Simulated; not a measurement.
# Al2Te4Pb: reading a single point

```
Te Pb Al
1.0
     0.00000    6.01564    0.00000
     6.01564    0.00000    0.00000
     3.00782    3.00782   -6.10971
Te Pb Al
4 1 2
Direct
  0.37500 0.37500 0.75000
  0.62500 0.12500 0.25000
  0.87500 0.87500 0.75000
  0.12500 0.62500 0.25000
  0.00000 0.00000 0.00000
  0.75000 0.25000 0.50000
  0.50000 0.50000 0.00000
```

Method: r2SCAN, no spin polarisation; PAW, plane waves to 500 eV, 6×6×6 Γ-centred mesh, fermi-dirac occupations (width 0.1 eV), atoms fixed.

Formation energy: 0.06 eV an atom against the elements' usual phases (free molecules for gases, crystals otherwise, with no correction for O₂ or N₂), so at this geometry it isn't bound against them. Relaxing would lower it.
Contacts: Te–Pb at 2.62 Å: least valence density 0.53 e/Å³ and ELF 0.47 there. Both are smooth PAW fields, read partly inside the augmentation spheres.
Stress: The pressure is 11.8 GPa (compression positive), so with the atoms held at these fractions the cell would first expand; the forces are large, so a full relaxation may end otherwise. The principal stresses 11.0, 12.2, 12.2 GPa differ, so its shape would change too.
At the Fermi level: It is a metal, with about 0.63 states/eV a cell as the mean within 0.25 eV of the Fermi level, mostly Te p (38 %), Al p (18 %) and Pb s (15 %).
Charges: Bader charges in e: Al +1.96, Te -1.11, Pb +0.49. In the mean Al gives up most and Te takes most.

Origin: a known structure type with other elements, at an estimated volume, so it need not be a known compound. Caveats: atoms or cell far from equilibrium.

The run behind this (7 atoms in its input) took 4.3 min (wall time) on one thread (processor not recorded). The program was a development build.
